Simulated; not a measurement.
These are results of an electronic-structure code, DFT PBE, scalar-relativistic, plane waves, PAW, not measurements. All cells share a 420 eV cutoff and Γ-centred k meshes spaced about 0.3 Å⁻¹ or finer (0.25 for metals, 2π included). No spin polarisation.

All energies are static (0 K, no zero-point motion).

Two forms of Mg2CdS3 were relaxed alike.

A.

```xyz
6
Lattice="-1.8837 2.6627 5.6600 1.8837 -2.6627 5.6600 1.8837 2.6627 -5.6600" Properties=species:S:1:pos:R:3 pbc="T T T"
Mg    0.0000    0.0000    7.5411
Mg    0.0000    0.0000    3.7790
Cd    0.0000    0.0000    0.0000
S     1.8837    0.0000    1.9721
S     0.0000    2.6627    3.6879
S     0.0000    2.6627    0.0000
```

B.

```xyz
6
Lattice="3.7640 0.0000 0.0000 -1.8820 3.2598 0.0000 0.0000 0.0000 9.2339" Properties=species:S:1:pos:R:3 pbc="T T T"
Mg    0.0000    2.1732    6.1130
Mg    1.8820    1.0866    3.1209
Cd    0.0000    0.0000    0.0000
S     1.8820    1.0866    7.5910
S     0.0000    2.1732    1.6429
S     0.0000    0.0000    4.6169
```

Task: Which arrangement of the elements on these sites is preferred, and by what margin?

Result: B is lower, by 4 meV/atom. The two share one framework of sites and differ in which element sits where. A has Mg and Cd ordered on rock salt sites, space group Immm (No. 71), 18.9 Å³/atom and a gap of 1.47 eV on its mesh; B has Mg and Cd ordered on rock salt sites, space group P-3m1 (No. 164), 18.9 Å³/atom and a gap of 1.69 eV. Counting S atoms around Cd and Mg (those within 1.25 times the shortest such distance or 1.15 times the sum of covalent radii), A and B both have Mg 6, Cd 6. Both come from trial cells of a structure search, whose lowest cell (Cmc2_1, 24.0 Å³/atom) lies 57 meV/atom below the lower of the two.

Kohn–Sham gaps at this level usually fall short of measured ones. With atoms moved at random, A and B came back.

Timing: 3 of the runs behind this (PBE cell relaxation; inputs of 6 to 12 atoms) took 24 to 70 s of wall time each, on one thread of Intel Xeon 6975P-C (Granite Rapids). Launch command: `dft run input.yaml --threads 1 --pin off --max-ram 2560MiB --backend cpu --events-out ev --progress --plain --runs-dir out`. The hosts were shared, and the program was a development build.
